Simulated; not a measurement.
**Structures of Hf3O: which is lowest?**

Plane-wave DFT with scalar-relativistic PAW potentials, cutoff 420 eV, Γ-centred meshes chosen by cell and gap, Gaussian smearing with energies taken to zero width. Every cell was relaxed (cell and atoms) in a run of its own, within the symmetry of its start. Functional: PBE.

Relaxed structures (starts from databases or built by putting these elements on another compound's sites):
A. P6_3/mmc, 8 atoms in the computed cell, a = 5.168 Å, c = 6.905 Å; sites (symmetry × multiplicity) Hf -6m2 × 2 + 3m. × 4, O -6m2 × 2; start: built
B. Pm-3m, 4 atoms in the computed cell, a = 4.383 Å; sites (symmetry × multiplicity) Hf 4/mm.m × 3, O m-3m × 1; start: built

**Question.** Rank them by energy. Could pressure change the order?

**Answer.**
| structure | group | E − E(lowest) (meV/atom) | V (Å³/atom) | gap on mesh (eV) |
| --- | --- | --- | --- | --- |
| B | Pm-3m | 0.0 | 21.05 | 0.00 |
| A | P6_3/mmc | 70 | 19.97 | 0.00 |

B is lowest, 70 meV/atom under A. A is denser by 1.08 Å³/atom, so pressure favours it: ΔE/ΔV, with ΔE in eV and 1 eV/Å³ = 160.2 GPa, gives about 10 GPa for equal enthalpy if both cells were rigid, a rough figure since the two compress differently. Other structures may lie lower than all of these, and vibrations aren't counted.

Spin-orbit coupling is left out, which matters for the bands of heavy elements.

Time and hardware: of two timed runs behind this (PBE cell relaxation; inputs of 4 to 8 atoms), the shorter needed 49 s of wall time and the longer 8.4 min, on one thread of Intel Xeon Platinum 8375C (Ice Lake) or Intel Xeon Platinum 8488C (Sapphire Rapids). Launch command: `dft run input.yaml --threads 1 --pin off --max-ram 2560MiB --backend cpu --events-out ev --progress --plain --runs-dir out`. The hosts were shared, and the program was a development build.
